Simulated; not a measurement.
Molecular dynamics on a 1×1×1 supercell (4 atoms) of GePbS2 (ordering on rocksalt), relaxed with r2SCAN. Forces come from r2SCAN in a PAW code: Langevin thermostat and barostat (NPT), 800 K, steps of 1 fs. Spin polarisation is off, nuclei are classical, and the run is far too short for thermal averages. The structure comes from a prototype and may be hypothetical.

```yaml
crystal:
  lattice:
    - [2.0046970688, 1.1574123923, 6.6252422554]
    - [-2.0046970688, 1.1574123923, 6.6252422554]
    - [0.0, -2.3148247846, 6.6252422554]
  atoms:
    - { symbol: Ge, position: [1.0, 0.0, 0.0] }
    - { symbol: Pb, position: [0.5, 0.5, 0.5] }
    - { symbol: S, position: [0.2589414227, 0.2589414227, 0.2589414227] }
    - { symbol: S, position: [0.7410585773, 0.7410585773, 0.7410585773] }
kpoints:
  mp_grid: { grid: [4, 4, 4] }
hamiltonian:
  xc: r2scan
scf:
  occupations: { method: fermi_dirac, width: 0.069 }
md:
  ensemble: npt_langevin
  temperature: 800
  timestep: 1.0
  n_steps: 30
  initial_velocities: maxwell_boltzmann
  seed: 6318
```

Command: `dft run input.yaml --threads 4 --pin off --max-ram 3686MiB --backend cpu --events-out ev --progress --plain --runs-dir out`.

Q: It ran on 4 threads of Arm Neoverse V1, with other jobs on the host. About how long did it take, and what peak of host memory did it reach?

A: About 2.4 min, with a peak of 0.66 GiB.

```tsv
step	t (fs)	T (K)	free energy F from step 0 (meV/atom)	kinetic energy (meV/atom)	pressure (GPa)	volume (Å³/atom)	largest force (eV/Å)
0	0	600	0.0	77.6	0.26	23.06	0.02
1	1	620	0.1	80.2	0.27	23.06	0.05
2	2	661	0.3	85.4	0.29	23.07	0.08
3	3	600	0.7	77.6	0.26	23.07	0.12
4	4	610	1.2	78.9	0.30	23.06	0.16
5	5	679	1.9	87.7	0.37	23.06	0.20
6	6	671	2.7	86.7	0.39	23.07	0.24
7	7	614	3.7	79.4	0.37	23.07	0.28
8	8	692	4.7	89.5	0.45	23.06	0.31
9	9	729	5.9	94.2	0.51	23.06	0.34
10	10	717	7.1	92.6	0.56	23.05	0.38
11	11	644	8.4	83.2	0.59	23.03	0.41
12	12	572	9.7	73.9	0.66	23.00	0.44
13	13	611	11.2	78.9	0.79	22.98	0.46
14	14	598	12.8	77.3	0.88	22.96	0.49
15	15	591	14.3	76.5	0.98	22.94	0.52
16	16	475	15.8	61.4	1.05	22.90	0.55
17	17	498	17.4	64.4	1.23	22.86	0.59
18	18	504	19.1	65.1	1.40	22.82	0.62
19	19	484	20.9	62.6	1.55	22.78	0.65
20	20	470	22.8	60.8	1.71	22.74	0.68
21	21	489	24.8	63.2	1.91	22.69	0.71
22	22	462	26.9	59.7	2.09	22.65	0.74
23	23	467	29.1	60.4	2.28	22.60	0.76
24	24	475	31.3	61.4	2.46	22.56	0.79
25	25	497	33.5	64.3	2.64	22.52	0.81
26	26	493	35.5	63.8	2.80	22.49	0.83
27	27	552	37.2	71.3	2.99	22.45	0.85
28	28	509	38.9	65.8	3.13	22.42	0.86
29	29	646	40.3	83.5	3.38	22.38	0.88
30	30	614	41.5	79.3	3.51	22.35	0.89
```

The temperature starts at 600 K, is lowest at step 22 (462 K, 22 fs) and ends at 614 K. The thermostat hasn't had time to restore it. The first value is 3/4 of the setting, since velocities are drawn without the motion of the centre of mass and T is counted over all atoms.

Positions (Å) and forces (eV/Å) at step 30:
```
cell (Å): 1.984 1.145 6.557; -1.984 1.145 6.557; 0.000 -2.291 6.557
Ge   1.890   1.090   6.638    -0.120  -0.078  -0.779
Pb   0.003  -0.015   9.788     0.073  -0.082   0.706
S   -0.072   0.085   5.157     0.681  -0.293   0.487
S    0.162  -0.065  14.728    -0.635   0.453  -0.415
```
